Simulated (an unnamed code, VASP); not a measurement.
P in VASP and in the unnamed code

```
P
1.0
     4.40397    0.00000    0.00000
     0.00000    4.40397    0.00000
     0.00000    0.00000    2.05736
P
3
Direct
  0.00000 0.00000 0.00000
  0.00000 0.50000 0.00000
  0.50000 0.00000 0.00000
```

Alike in both runs: task relaxation of cell and atoms; functional PBE; k mesh 4 × 4 × 8; occupations gaussian, width 0.1 eV; no spin polarisation.

```csv
,VASP,unnamed code
version,VASP 6.6.1,unnamed code
potentials or method,"VASP PAW PBE potentials, release 64 (P)","scalar-relativistic, plane waves, PAW"
plane-wave cutoff (eV),600,420
valence electrons in the cell,15,15
```

|  | VASP | unnamed code | unnamed code less VASP |
| --- | --- | --- | --- |
| gap on the k mesh at the Fermi level, each at its own relaxed structure (eV) | none | none | - |
| relaxed volume (Å³/atom) | 17.66 | 17.72 | +0.064 |
| relaxed cell length with the largest relative difference (Å) | 4.821 | 4.828 | +0.0072 |
| energy change over the relaxation (meV/atom) | -521 | -534 | -12.7 |

A gap of «none» marks a metal or a gap that the smearing closes.

Caveats: the k mesh is coarse (spacing up to 0.38 Å⁻¹), so the values aren't converged; the volume moved by over 15 % (VASP).

Time and hardware:

- unnamed code: 9.8 s of wall time on 1 thread of an Intel Xeon Platinum 8488C (Sapphire Rapids), started by `dft run input.yaml --threads 1 --pin off --max-ram 2048MiB --backend cpu --events-out ev --progress --plain --runs-dir out`.

Each time is that of a single run on a host shared with other jobs, which can slow it. The unnamed code's time covers its whole relaxation, of 8 steps. The unnamed code was a development build. These times show the scale of the cost.
